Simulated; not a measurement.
Input

```yaml
crystal:
  lattice:
    - [-2.1267766348, 2.1267766348, 2.1267766348]
    - [2.1267766348, -2.1267766348, 2.1267766348]
    - [2.1267766348, 2.1267766348, -2.1267766348]
  atoms:
    - { symbol: Bi, position: [0.0, 0.0, 0.0] }
hamiltonian:
  xc: blyp
  pseudopotentials:
    kind: paw
    paw:
      Bi: "pseudopotentials/Bi.paw"
basis:
  ecutwfc: 420
  fft_grid_basis: typed
kpoints:
  mp_grid: { grid: [12, 12, 12], shift: [0, 0, 0] }
magnetization:
  spin_polarized: false
scf:
  occupations: { method: fermi_dirac, width: 0.1 }
  lower_state_search: "off"
output:
  stress: true
  write_density: true
  write_potential: true
  elf: true
  volumetric_format: npy
```

Terminal output

```
Engine: dft, aarch64-unknown-linux-gnu
Pseudopotentials: kind: paw
Pseudopotential: Bi, paw, valence charge 15, recommended cutoff 420 eV (normal) 
Functional definition: BLYP
  parameter beta = 0.0042
  parameter a = 0.04918
  parameter b = 0.132
  parameter c = 0.2533
  parameter d = 0.349
  exchange = b88_x(beta = beta)
  correlation = lyp_c(a = a, b = b, c = c, d = d)
Crystal: 1 atoms, lattice volume = 38.479 Å³
Basis set: ecut = 420 eV, 767 PW (Γ), exchange–correlation on 50×50×50 points (8 copies of the dense FFT grid, shifted against one another)
Bands: 12, of which v1, the nominal top of the filled ones, is band 8 counted from 1 (7 counted from 0)
Symmetry: 48 space group operations
Space group: Im-3m (ITA 229), of the structure as read, at distance tolerance 3.4e-5 Å
k-points: 72 of 1728
Non-local potential: Bi, projectors of the file, l = 0: 2, l = 1: 2, l = 2: 2, l = 3: 2
PAW form: soft (Blöchl's): semilocal exchange-correlation on the pseudo side does not see the compensation charge
PAW frozen core: Bi, regenerated for the run's functional, and the local potential with it (the file was generated under x = pbe(κ = 0.804, μ = 0.2195149727645171), c = pbe(β = 0.06672455060314922))
PAW one-centre angular grid: Bi, 590 points (default); XC on 64 Gauss nodes
Initial density: superposition of atomic densities (neutral atoms: chi_scale 0, normalization atom), corrected by the library's trained network
Initial wavefunctions: pseudopotential atomic-orbital guess
Functional: x = b88, c = lyp
SCF iter   1: F=—  HF=-12425.005884 eV  |F-HF|=—  |Δ(HF+E_count)|=         —  Δρ=4.52e-3  dr2=7.40e-3  ethr=1.77e-3  ⟨swp⟩=5.7  Hψ=5029  notcnv=0
SCF iter   2: F=—  HF=-12425.004461 eV  |F-HF|=—  |Δ(HF+E_count)|=   1.42e-3  Δρ=2.86e-3  dr2=3.27e-3  ethr=4.94e-5  ⟨swp⟩=1.0  Hψ=1440  notcnv=0
SCF iter   3: F=—  HF=-12425.003979 eV  |F-HF|=—  |Δ(HF+E_count)|=   4.82e-4  Δρ=6.83e-4  dr2=2.13e-4  ethr=2.18e-5  ⟨swp⟩=1.9  Hψ=928  notcnv=0
SCF iter   4: F=—  HF=-12425.003960 eV  |F-HF|=—  |Δ(HF+E_count)|=   1.84e-5  Δρ=1.87e-4  dr2=2.09e-5  ethr=1.42e-6  ⟨swp⟩=2.9  Hψ=1402  notcnv=0
SCF iter   5: F=—  HF=-12425.003980 eV  |F-HF|=—  |Δ(HF+E_count)|=   1.92e-5  Δρ=6.90e-5  dr2=1.45e-6  ethr=1.40e-7  ⟨swp⟩=2.6  Hψ=1394  notcnv=0
SCF iter   6: F=-12425.003980 eV  HF=-12425.003980 eV  |F-HF|=5.55e-8  |Δ(HF+E_count)|=   1.67e-7  Δρ=1.32e-5  dr2=7.18e-8  ethr=6.67e-10  ⟨swp⟩=8.6  Hψ=6612  notcnv=0
SCF 1 converged in 6 iterations: F = -12425.003980 eV  dr2 = 7.18e-8
SCF converged after 6 iterations
Free energy (F): -12425.003980 eV
Harris-Foulkes:  -12425.003980 eV  (|F-HF|=5.55e-8)
Internal energy: -12424.976961 eV  (E = F + TS)
E sigma→0 (E₀):  -12424.990470 eV
Entropy (-TS):   -0.027019 eV (-27.019 meV/atom)
Fermi energy:    9.006475 eV
--- Per-component energies (eV) ---
  E_band       = -119.624915
  E_kinetic    = 300.888667
  E_local      = -1554.667936  (includes V_loc(G=0)·N_el)
  E_nonlocal   = 556.004569
  E_hartree    = 500.361007
  E_xc         = -147.990568
  E_vxc        = -140.046406  (∫ρ·V_xc dr)
  E_paw        = -10693.490075  (= ΣΔE_a)
  E_vpaw       = -282.532558  (= ΣTr[D̂ρ^β])
  E_aug_tail   = -0.000514  (compensation charges beyond the density's cutoff)
  E_ewald      = -1385.997228
  E_core_change = -0.084883  (= ΣΔE_core)
  E_smearing   = -0.027019  (= −TS)
  E_closure    = -0.000000  (closes the sum)
  Σ components = -12425.003980   (vs F -12425.003980, Δ=0.00e0)
--- Stress (GPa, compression-positive) ---
       -3.590188      -0.000000      -0.000000
        0.000000      -3.590188       0.000000
        0.000000       0.000000      -3.590188
  P = ⅓ Tr σ = -3.5902 GPa (-35.902 kbar)
--- Band table (eV; the first three rows and the last of 72) ---
  k-point 0: bands = ["-13.8460", "-13.8460", "-13.8460", "-13.7830", "-13.7830", "-3.2977", "12.6058", "12.6058", "12.6058", "16.1798", "19.5829", "19.5829"]
  k-point 1: bands = ["-13.8471", "-13.8435", "-13.8391", "-13.7844", "-13.7833", "-3.2058", "11.6566", "12.3584", "12.5514", "16.8701", "18.4930", "18.6098"]
  k-point 2: bands = ["-13.8503", "-13.8372", "-13.8202", "-13.7879", "-13.7842", "-2.9372", "9.9283", "11.7786", "12.3991", "16.6435", "17.7855", "18.9342"]
  k-point 71: bands = ["-13.8449", "-13.8449", "-13.7513", "-13.7513", "-13.7513", "-0.0795", "7.6112", "7.6112", "7.6112", "13.1336", "13.1336", "23.6963"]
```

Time and hardware: the BLYP equation of state behind this took 1.6 s (wall time) on 2 threads of Arm Neoverse V1. The host was shared, so the time is rough. The program was a development build.
